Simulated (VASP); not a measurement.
# NaI: convergence, phonons on a machine-learned force field

NaI, Fm-3m (no. 225), 2 atoms in the cell. LDA, phonons by finite differences on a machine-learned force field; PAW potentials I, Na (LDA set). VASP 6.6.1.

Wanted: phonon sorted within 3 cm⁻¹.

Atoms in the training cell: 64; Temperature the field is meant for (K): 500.

The series start from Phonon supercell: 3 × 3 × 3; POTIM: 0.015; NFREE: 2. Each series keeps the choices made before it, and each single choice may use up half of a tolerance. Times cover all steps of a run.

## Phonon supercell

| Phonon supercell | Phonon sorted, largest deviation (cm⁻¹) | Time (s) |
|---|---|---|
| 2 × 2 × 2 | 24.2 | 1.9 |
| 3 × 3 × 3 | 10.0 | 2.0 |
| 4 × 4 × 4 | 0.8 | 4.1 |
| 5 × 5 × 5 | 0.1 | 26 |
| 6 × 6 × 6 (reference) | 0.0 | 136 |

## POTIM

| POTIM | Phonon sorted, largest deviation (cm⁻¹) | Time (s) |
|---|---|---|
| 0.015 | 0.0 | 4.1 |
| 0.005 | 0.1 | 4.3 |
| 0.03 | 0.2 | 4.9 |
| 0.06 | 0.9 | 4.1 |
| 0.1 | 2.5 | 4.2 |

## NFREE

| NFREE | Phonon sorted, largest deviation (cm⁻¹) | Time (s) |
|---|---|---|
| 1 | 0.1 | 4.0 |
| 2 | 0.1 | 4.1 |
| 4 (reference) | 0.0 | 4.5 |

## Question

The rows run from the loosest to the tightest (no order: POTIM). For each series: choose the loosest value from which every tighter one stays within half of the tolerance; where there is no order, keep the first row unless others stay within half of the tolerance and take at least 30 % less time, and then take the fastest.

## Answer

- Phonon supercell: 4 × 4 × 4
- POTIM: 0.015
- NFREE: 1

## All choices together

| Input | Phonon sorted, largest deviation (cm⁻¹) | Time (s) |
|---|---|---|
| primitive cell doubled, single displacements (naive) | 24.2 | 2.0 |
| chosen settings | 0.8 | 4.0 |
| reference settings throughout | 0.0 | 120 |

The tolerance is met.

## The input

INCAR.step1:
```
ML_LMLFF = T            
ML_MODE  = run          
LWAVE    = F              # write WAVECAR
LCHARG   = F              # write CHGCAR
IBRION   = 2              # ionic algorithm
ISIF     = 3              # what is computed and relaxed
NSW      = 300            # ionic steps
EDIFFG   = -1E-4          # ionic threshold
```

INCAR.step2:
```
ML_LMLFF = T            
ML_MODE  = run          
LWAVE    = F              # write WAVECAR
LCHARG   = F              # write CHGCAR
IBRION   = 6              # ionic algorithm
NFREE    = 1            
POTIM    = 0.015          # step
NSW      = 1              # ionic steps
ISIF     = 2              # what is computed and relaxed
LPHON_DISPERSION= T            
PHON_NWRITE= -3            
```

KPOINTS:
```
k-points
0
Gamma
  1 1 1
```

QPOINTS:
```
path GXWKGLUWLK,UX
10
line-mode
reciprocal
 0.0000000000  0.0000000000  0.0000000000  G
 0.5000000000  0.0000000000  0.5000000000  X

 0.5000000000  0.0000000000  0.5000000000  X
 0.5000000000  0.2500000000  0.7500000000  W

 0.5000000000  0.2500000000  0.7500000000  W
 0.3750000000  0.3750000000  0.7500000000  K

 0.3750000000  0.3750000000  0.7500000000  K
 0.0000000000  0.0000000000  0.0000000000  G

 0.0000000000  0.0000000000  0.0000000000  G
 0.5000000000  0.5000000000  0.5000000000  L

 0.5000000000  0.5000000000  0.5000000000  L
 0.6250000000  0.2500000000  0.6250000000  U

 0.6250000000  0.2500000000  0.6250000000  U
 0.5000000000  0.2500000000  0.7500000000  W

 0.5000000000  0.2500000000  0.7500000000  W
 0.5000000000  0.5000000000  0.5000000000  L

 0.5000000000  0.5000000000  0.5000000000  L
 0.3750000000  0.3750000000  0.7500000000  K

 0.6250000000  0.2500000000  0.6250000000  U
 0.5000000000  0.0000000000  0.5000000000  X
```

POSCAR.step1:
```
NaI
1.0
    0.0000000000      3.2364000000      3.2364000000
    3.2364000000      0.0000000000      3.2364000000
    3.2364000000      3.2364000000      0.0000000000
I Na
1 1
Direct
    0.5000000000      0.5000000000      0.5000000000
    0.0000000000      0.0000000000      0.0000000000
```

POSCAR.step2:
```
NaI
1.0
    0.0000000000     12.9456000000     12.9456000000
   12.9456000000      0.0000000000     12.9456000000
   12.9456000000     12.9456000000      0.0000000000
I Na
64 64
Direct
    0.1250000000      0.1250000000      0.1250000000
    0.1250000000      0.1250000000      0.3750000000
    0.1250000000      0.1250000000      0.6250000000
    0.1250000000      0.1250000000      0.8750000000
    0.1250000000      0.3750000000      0.1250000000
    0.1250000000      0.3750000000      0.3750000000
    0.1250000000      0.3750000000      0.6250000000
    0.1250000000      0.3750000000      0.8750000000
    0.1250000000      0.6250000000      0.1250000000
    0.1250000000      0.6250000000      0.3750000000
    0.1250000000      0.6250000000      0.6250000000
    0.1250000000      0.6250000000      0.8750000000
    0.1250000000      0.8750000000      0.1250000000
    0.1250000000      0.8750000000      0.3750000000
    0.1250000000      0.8750000000      0.6250000000
    0.1250000000      0.8750000000      0.8750000000
    0.3750000000      0.1250000000      0.1250000000
    0.3750000000      0.1250000000      0.3750000000
    0.3750000000      0.1250000000      0.6250000000
    0.3750000000      0.1250000000      0.8750000000
    0.3750000000      0.3750000000      0.1250000000
    0.3750000000      0.3750000000      0.3750000000
    0.3750000000      0.3750000000      0.6250000000
    0.3750000000      0.3750000000      0.8750000000
    0.3750000000      0.6250000000      0.1250000000
    0.3750000000      0.6250000000      0.3750000000
    0.3750000000      0.6250000000      0.6250000000
    0.3750000000      0.6250000000      0.8750000000
    0.3750000000      0.8750000000      0.1250000000
    0.3750000000      0.8750000000      0.3750000000
    0.3750000000      0.8750000000      0.6250000000
    0.3750000000      0.8750000000      0.8750000000
    0.6250000000      0.1250000000      0.1250000000
    0.6250000000      0.1250000000      0.3750000000
    0.6250000000      0.1250000000      0.6250000000
    0.6250000000      0.1250000000      0.8750000000
    0.6250000000      0.3750000000      0.1250000000
    0.6250000000      0.3750000000      0.3750000000
    0.6250000000      0.3750000000      0.6250000000
    0.6250000000      0.3750000000      0.8750000000
    0.6250000000      0.6250000000      0.1250000000
    0.6250000000      0.6250000000      0.3750000000
    0.6250000000      0.6250000000      0.6250000000
    0.6250000000      0.6250000000      0.8750000000
    0.6250000000      0.8750000000      0.1250000000
    0.6250000000      0.8750000000      0.3750000000
    0.6250000000      0.8750000000      0.6250000000
    0.6250000000      0.8750000000      0.8750000000
    0.8750000000      0.1250000000      0.1250000000
    0.8750000000      0.1250000000      0.3750000000
    0.8750000000      0.1250000000      0.6250000000
    0.8750000000      0.1250000000      0.8750000000
    0.8750000000      0.3750000000      0.1250000000
    0.8750000000      0.3750000000      0.3750000000
    0.8750000000      0.3750000000      0.6250000000
    0.8750000000      0.3750000000      0.8750000000
    0.8750000000      0.6250000000      0.1250000000
    0.8750000000      0.6250000000      0.3750000000
    0.8750000000      0.6250000000      0.6250000000
    0.8750000000      0.6250000000      0.8750000000
    0.8750000000      0.8750000000      0.1250000000
    0.8750000000      0.8750000000      0.3750000000
    0.8750000000      0.8750000000      0.6250000000
    0.8750000000      0.8750000000      0.8750000000
    0.0000000000      0.0000000000      0.0000000000
    0.0000000000      0.0000000000      0.2500000000
    0.0000000000      0.0000000000      0.5000000000
    0.0000000000      0.0000000000      0.7500000000
    0.0000000000      0.2500000000      0.0000000000
    0.0000000000      0.2500000000      0.2500000000
    0.0000000000      0.2500000000      0.5000000000
    0.0000000000      0.2500000000      0.7500000000
    0.0000000000      0.5000000000      0.0000000000
    0.0000000000      0.5000000000      0.2500000000
    0.0000000000      0.5000000000      0.5000000000
    0.0000000000      0.5000000000      0.7500000000
    0.0000000000      0.7500000000      0.0000000000
    0.0000000000      0.7500000000      0.2500000000
    0.0000000000      0.7500000000      0.5000000000
    0.0000000000      0.7500000000      0.7500000000
    0.2500000000      0.0000000000      0.0000000000
    0.2500000000      0.0000000000      0.2500000000
    0.2500000000      0.0000000000      0.5000000000
    0.2500000000      0.0000000000      0.7500000000
    0.2500000000      0.2500000000      0.0000000000
    0.2500000000      0.2500000000      0.2500000000
    0.2500000000      0.2500000000      0.5000000000
    0.2500000000      0.2500000000      0.7500000000
    0.2500000000      0.5000000000      0.0000000000
    0.2500000000      0.5000000000      0.2500000000
    0.2500000000      0.5000000000      0.5000000000
    0.2500000000      0.5000000000      0.7500000000
    0.2500000000      0.7500000000      0.0000000000
    0.2500000000      0.7500000000      0.2500000000
    0.2500000000      0.7500000000      0.5000000000
    0.2500000000      0.7500000000      0.7500000000
    0.5000000000      0.0000000000      0.0000000000
    0.5000000000      0.0000000000      0.2500000000
    0.5000000000      0.0000000000      0.5000000000
    0.5000000000      0.0000000000      0.7500000000
    0.5000000000      0.2500000000      0.0000000000
    0.5000000000      0.2500000000      0.2500000000
    0.5000000000      0.2500000000      0.5000000000
    0.5000000000      0.2500000000      0.7500000000
    0.5000000000      0.5000000000      0.0000000000
    0.5000000000      0.5000000000      0.2500000000
    0.5000000000      0.5000000000      0.5000000000
    0.5000000000      0.5000000000      0.7500000000
    0.5000000000      0.7500000000      0.0000000000
    0.5000000000      0.7500000000      0.2500000000
    0.5000000000      0.7500000000      0.5000000000
    0.5000000000      0.7500000000      0.7500000000
    0.7500000000      0.0000000000      0.0000000000
    0.7500000000      0.0000000000      0.2500000000
    0.7500000000      0.0000000000      0.5000000000
    0.7500000000      0.0000000000      0.7500000000
    0.7500000000      0.2500000000      0.0000000000
    0.7500000000      0.2500000000      0.2500000000
    0.7500000000      0.2500000000      0.5000000000
    0.7500000000      0.2500000000      0.7500000000
    0.7500000000      0.5000000000      0.0000000000
    0.7500000000      0.5000000000      0.2500000000
    0.7500000000      0.5000000000      0.5000000000
    0.7500000000      0.5000000000      0.7500000000
    0.7500000000      0.7500000000      0.0000000000
    0.7500000000      0.7500000000      0.2500000000
    0.7500000000      0.7500000000      0.5000000000
    0.7500000000      0.7500000000      0.7500000000
```

Commands (each step's output is kept before the next begins):
```
cat potpaw_LDA.64/I/POTCAR potpaw_LDA.64/Na/POTCAR > POTCAR
cp ../ML_FF.fit ML_FF
cp INCAR.step1 INCAR
cp POSCAR.step1 POSCAR
mpirun -np 1 vasp_gam > vasp.out
cp INCAR.step2 INCAR
cp POSCAR.step2 POSCAR
mpirun -np 4 vasp_gam > vasp.out
```

Limits: The field has no long-range dipole term, so there is no LO-TO splitting; the phonons are those of the given lattice: the second step repeats it, not the cell that the first step relaxed.

The chosen input took VASP 6.6.1 4.0 s on 4 cores (Intel Xeon 6975P-C (Granite Rapids)), a shared host.

## An input that fails: no force field in the folder

What the run shows: ERROR: ML_FF is missing, exiting.
